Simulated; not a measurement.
The calculation used DFT PBE, scalar-relativistic, plane waves, PAW. Settings: cutoff 420 eV, Γ-centred meshes spaced at most about 0.3 Å⁻¹, and about 0.25 Å⁻¹ or finer for metals (2π included), Gaussian smearing. Spin is collinear in cells that carry moments; the others ran without spin or lost their moments.

These are static total energies at zero pressure.

Compare these two cells of Mn2SbN3, each relaxed at this level.

A. (no moments)

```yaml
crystal:
  lattice:
    - [2.82679, 1.63205, 3.08066]
    - [-2.82679, 1.63205, 3.08066]
    - [0.00000, -3.26409, 3.08066]
  atoms:
    - { symbol: Mn, position: [0.77912, 0.77912, 0.77912] }
    - { symbol: Mn, position: [0.22088, 0.22088, 0.22088] }
    - { symbol: Sb, position: [0.50000, 0.50000, 0.50000] }
    - { symbol: N, position: [0.00000, 0.00000, 0.50000] }
    - { symbol: N, position: [0.50000, 0.00000, 0.00000] }
    - { symbol: N, position: [0.00000, 0.50000, 0.00000] }
```

B. (parallel moments up to 1.9 μB)

```yaml
crystal:
  lattice:
    - [2.57289, -4.70030, 0.00000]
    - [2.57289, 4.70030, 0.00000]
    - [0.00000, 0.00000, 2.83218]
  atoms:
    - { symbol: Mn, position: [0.19744, 0.80256, 0.00000] }
    - { symbol: Mn, position: [0.80256, 0.19744, 0.00000] }
    - { symbol: Sb, position: [0.50000, 0.50000, 0.00000] }
    - { symbol: N, position: [0.00000, 0.00000, 0.00000] }
    - { symbol: N, position: [0.50000, 0.00000, 0.50000] }
    - { symbol: N, position: [0.00000, 0.50000, 0.50000] }
```

Problem. Which would you expect to be lower, and how large is the difference?

Solution. A is lower, by 74 meV/atom. A has space group R-3m (No. 166), 14.2 Å³/atom and no gap on its mesh; B has space group Cmmm (No. 65), 11.4 Å³/atom and no gap. The shortest distance is 1.71 Å (Mn–N) in A and 1.86 Å (Mn–N) in B. B holds Sb–Sb chains (shortest 2.83 Å); in A the shortest Sb–Sb distance is 4.49 Å. Their magnetic states differ too. The lower one is the more open, so pressure narrows the difference. Even the lower one lies +0.28 eV/atom against the reference forms of the elements (uncorrected), so neither is stable at this level. In A, Mn has 3 N at 1.71 Å and 1 Sb at 2.58 Å; Sb has 2 Mn at 2.58 Å and 6 N at 2.83 Å; N is surrounded by 2 Mn at 1.71 Å, 2 Sb at 2.83 Å and 4 N at 2.83 Å. In B, Mn is surrounded by 1 N at 1.86 Å, 4 N at 1.98 Å, 4 Mn at 2.76–2.83 Å and 1 Sb at 2.84 Å; around Sb lie 2 N at 2.57 Å, 2 Sb at 2.83 Å, 2 Mn at 2.84 Å and 8 N at 3.03 Å; N on a site of symmetry mmm is surrounded by 2 Mn at 1.86 Å and 2 Sb at 2.57 Å; 1 more site not described. Both come from invented guesses. The lowest form computed isn't among them: it has space group Cm (No. 8), 14.4 Å³/atom and lies 30 meV/atom below the best shown.

These runs have no spin–orbit coupling, which can matter for Sb. A magnetic state wasn't ruled out in cells without spin, among them R-3m. Another magnetic order may lie lower. Cells relaxed within their symmetry can be saddle points. Some types were kept out of the candidates beforehand, so the set may lack a known form.
